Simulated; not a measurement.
**RbGdSe2: what disorder changes**

Level of theory: PBEsol, collinear spin, scalar-relativistic; plane waves to 420 eV (PAW set soft_2). The crystal was solved on a k mesh of 9×9×9 points, the disordered cell on 2×2×2.

The crystal, relaxed (space group 166):

```xyz
4
Lattice="2.1080 1.2171 7.8484 -2.1080 1.2171 7.8484 0.0000 -2.4341 7.8484" Properties=species:S:1:pos:R:3 pbc="T T T"
Rb    0.0000    0.0000   11.7725
Gd    0.0000    0.0000    0.0000
Se    0.0000    0.0000    6.2941
Se    0.0000    0.0000   17.2510
```

16 atoms were packed at random into a cubic cell of 22 % more volume than the crystal, run there for 720 fs with a thermostat set to 2530 K, cooled for 720 fs (to 380 K at the end) and relaxed with the volume free. That is too short for the atoms to find their places (mean square shift in the hot run: Rb 2.9, Gd 0.5, Se 1.4 Å²), so the result is one frozen random packing, not an equilibrated glass.

| neighbours | within (Å) | crystal, mean (range) | disordered, mean (range) | mean distance, crystal (Å) | mean distance, disordered (Å) |
| --- | --- | --- | --- | --- | --- |
| Se around Gd | 3.75 | 6.0 | 5.0 (4 to 6) | 2.89 | 2.84 |
| Se around Rb | 4.42 | 6.0 | 5.5 (5 to 6) | 3.40 | 3.54 |

The disordered cell lies 0.25 eV an atom above the crystal and takes 21 % more volume. That lies within a few per cent of the volume it was packed at and isn't the density of an equilibrated glass. Its gap on the mesh is 1.20 eV, against 1.34 eV in the crystal. Bader charges: Rb 0.74 to 0.78 e, Gd 1.65 to 1.71 e, Se -1.27 to -1.18 e.

The disordered cell:

```
RbGdSe2 disordered
1.0
     8.3552    0.0000    0.0000
     0.0000    8.3552    0.0000
     0.0000    0.0000    8.3552
Gd Rb Se
4 4 8
Direct
  0.4483 0.9621 0.8565
  0.6598 0.7602 0.5227
  0.0193 0.1051 0.7120
  0.5756 0.3383 0.6534
  0.1618 0.6048 0.6790
  0.1271 0.6129 0.2126
  0.6865 0.4105 0.1336
  0.1619 0.1394 0.2527
  0.2957 0.2746 0.8516
  0.4559 0.0205 0.5307
  0.8834 0.3590 0.5172
  0.1421 0.8884 0.9473
  0.4506 0.5284 0.4042
  0.9640 0.8727 0.4743
  0.7392 0.1294 0.8835
  0.5949 0.6547 0.8233
```

Caveats: Gd without a U keeps its half-filled shell, but its 4f levels lie too near the Fermi level; open f or d shells may hold a state above the lowest; relaxed at the zone centre alone, so forces of up to 0.3 eV/Å are left on the mesh used here; the cell was held cubic, which leaves uneven stresses of up to 0.7 GPa; one small cell; the crystal itself isn't shown to be the stable phase.

Wall-clock times, where recorded: PBEsol cell relaxation (2 runs, 4 to 16 atoms), 29 to 36 s each; PBEsol single point (16 atoms), 40 s; PBEsol dynamics run (2 runs, 16 atoms), 8.2 to 8.8 min each. They ran on 8 threads of Intel Xeon Platinum 8581C (Emerald Rapids). Launch command: `dft run input.yaml --threads 8 --pin off --max-ram 14336MiB --backend cpu --events-out ev --progress --plain --runs-dir out`. Each time covers all that its run computed. The hosts were shared, so the times are rough. The program was a development build.
